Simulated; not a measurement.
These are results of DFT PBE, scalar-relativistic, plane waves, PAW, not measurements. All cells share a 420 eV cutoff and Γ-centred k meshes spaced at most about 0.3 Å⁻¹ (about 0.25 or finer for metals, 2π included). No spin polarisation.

Each guess is relaxed in cell and atoms at zero pressure, on a coarse mesh first where it starts far from rest and then on a converged one. The steps can't lower the symmetry of the start, but it can rise. Energies are static (0 K, no zero-point motion).

Two unrelaxed guesses for Si₅F:

Guess 1.

```
Si F
1.0
     0.00000    3.34286    3.34286
     3.34286    0.00000    3.34286
     3.34286    3.34286    0.00000
Si F
5 1
Direct
  0.37500 0.37500 0.87500
  0.37500 0.87500 0.37500
  0.87500 0.37500 0.37500
  0.37500 0.37500 0.37500
  0.75000 0.75000 0.75000
  0.00000 0.00000 0.00000
```

Guess 2.

```
Si F
1.0
     0.00000    3.49067    3.49067
     3.49067    0.00000    3.49067
     3.49067    3.49067    0.00000
Si F
5 1
Direct
  0.12500 0.62500 0.62500
  0.62500 0.62500 0.62500
  0.62500 0.12500 0.62500
  0.62500 0.62500 0.12500
  0.25000 0.25000 0.25000
  0.00000 0.00000 0.00000
```

Problem. Which guess leads to the lower structure, and by how much?

Solution. Both fall into one structure. Guess 1: F-43m at 12.5 Å³/atom → F-43m at 15.1 Å³/atom; Guess 2: F-43m at 14.2 Å³/atom → F-43m at 15.1 Å³/atom. Conventional cell: a = 7.126 Å. Around Si on a site of symmetry 3m lie 6 Si at 2.50–2.54 Å, 3 F at 2.95 Å and 3 Si at 2.96 Å; around Si on a site of symmetry -43m lie 12 Si at 2.96 Å and 4 F at 3.09 Å; around F lie 16 Si at 2.95–3.09 Å (long contacts).

```
Si F
1.0
     0.00000    3.56312    3.56312
     3.56312    0.00000    3.56312
     3.56312    3.56312    0.00000
Si F
5 1
Cartesian
  4.4601 2.6661 4.4601
  4.4601 4.4601 2.6661
  2.6661 2.6661 2.6661
  2.6661 4.4601 4.4601
  5.3447 5.3447 5.3447
  0.0000 0.0000 0.0000
```

Ends held by symmetry can be saddle points. This end isn't the lowest form computed: that has space group Cmm2 (No. 35) and lies 0.41 eV/atom below it. Even the lowest of the cells shown lies +0.24 eV/atom against the elements. Some structure types and database cells were kept out of the candidates from the start, so a known form may be missing.
